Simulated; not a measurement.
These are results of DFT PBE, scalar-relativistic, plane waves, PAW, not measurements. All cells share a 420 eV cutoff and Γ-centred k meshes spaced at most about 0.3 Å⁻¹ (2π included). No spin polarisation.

These are static total energies at zero pressure.

Two relaxed structures of HfTi3O8:

A.

```yaml
crystal:
  lattice:
    - [3.31273, -3.33558, 0.00000]
    - [3.31273, 3.33558, 0.00000]
    - [0.00000, 0.00000, 6.07816]
  atoms:
    - { symbol: Hf, position: [0.50000, 0.50000, 0.00000] }
    - { symbol: Ti, position: [0.00000, 0.00000, 0.74444] }
    - { symbol: Ti, position: [0.00000, 0.00000, 0.25556] }
    - { symbol: Ti, position: [0.50000, 0.50000, 0.50000] }
    - { symbol: O, position: [0.69945, 0.69945, 0.73624] }
    - { symbol: O, position: [0.69945, 0.69945, 0.26376] }
    - { symbol: O, position: [0.81328, 0.18672, 0.00000] }
    - { symbol: O, position: [0.80626, 0.19374, 0.50000] }
    - { symbol: O, position: [0.30055, 0.30055, 0.73624] }
    - { symbol: O, position: [0.30055, 0.30055, 0.26376] }
    - { symbol: O, position: [0.18672, 0.81328, 0.00000] }
    - { symbol: O, position: [0.19374, 0.80626, 0.50000] }
```

B.

```yaml
crystal:
  lattice:
    - [4.87937, 0.00000, 0.00000]
    - [0.00000, 4.87937, 0.00000]
    - [0.00000, 0.00000, 5.25528]
  atoms:
    - { symbol: Hf, position: [0.50000, 0.50000, 0.50000] }
    - { symbol: Ti, position: [0.00000, 0.00000, 0.50000] }
    - { symbol: Ti, position: [0.50000, 0.00000, 0.00000] }
    - { symbol: Ti, position: [0.00000, 0.50000, 0.00000] }
    - { symbol: O, position: [0.76691, 0.23309, 0.67565] }
    - { symbol: O, position: [0.23309, 0.76691, 0.67565] }
    - { symbol: O, position: [0.73110, 0.73110, 0.83725] }
    - { symbol: O, position: [0.26890, 0.26890, 0.83725] }
    - { symbol: O, position: [0.76691, 0.76691, 0.32435] }
    - { symbol: O, position: [0.23309, 0.23309, 0.32435] }
    - { symbol: O, position: [0.73110, 0.26890, 0.16275] }
    - { symbol: O, position: [0.26890, 0.73110, 0.16275] }
```

Problem. Which form is favoured at zero pressure, and by what margin per atom?

Solution. A is lower, by 70 meV/atom. A has Hf and Ti ordered on rutile sites, space group Cmmm (No. 65), 11.2 Å³/atom and a gap of 1.97 eV on its mesh; B has Hf and Ti ordered on fluorite sites, space group P-42m (No. 111), 10.4 Å³/atom and a gap of 2.45 eV. Counting O atoms around Hf and Ti (those within 1.25 times the shortest such distance or 1.15 times the sum of covalent radii, 1.27 where that leaves under three; a plus sign parts nearer from farther groups), A has Hf 6, Ti 6 and B has Hf 4+4, Ti 4+4. The lower one is the more open, so pressure narrows the difference. In A, Hf has 6 O at 2.08–2.09 Å, 2 Ti at 3.04 Å, 8 O at 3.54–3.66 Å and 8 Ti at 3.66–3.68 Å; around Ti on a site of symmetry mm2 lie 6 O at 1.97–1.99 Å, 2 Ti at 2.97–3.11 Å, 6 O at 3.54–3.59 Å, 4 Ti at 3.63–3.65 Å, 4 Hf at 3.66–3.68 Å and 2 O at 3.73 Å; around O on a site of symmetry m lie 2 Ti at 1.95–1.99 Å and 1 Hf at 2.08 Å; 3 more sites not described. In B, Hf has 4 O at 2.06 Å, 4 O at 2.38 Å and 12 Ti at 3.45–3.59 Å; Ti on a site of symmetry -42m has 4 O at 1.85 Å, 4 O at 2.57 Å and 4 Hf at 3.45 Å; O on its first site has 1 Ti at 1.85 Å, 1 Hf at 2.06 Å and 2 Ti at 2.43 Å; 2 more sites not described. Both come from invented guesses. Shaken at random and relaxed again, B falls into a cell with space group P2 (No. 3), 85 meV/atom lower, so it is a saddle point or a shallow minimum. The lowest form computed isn't among them: it has Hf and Ti ordered on anatase sites, space group P-4m2 (No. 115), 12.3 Å³/atom and lies 32 meV/atom below the best shown.

Spin–orbit coupling, which can matter for Hf, is left out. Kohn–Sham gaps at this level usually fall short of measured ones. Cells without such a test can be saddle points. Some candidate types were left out of the draw beforehand, so a known form may be missing.
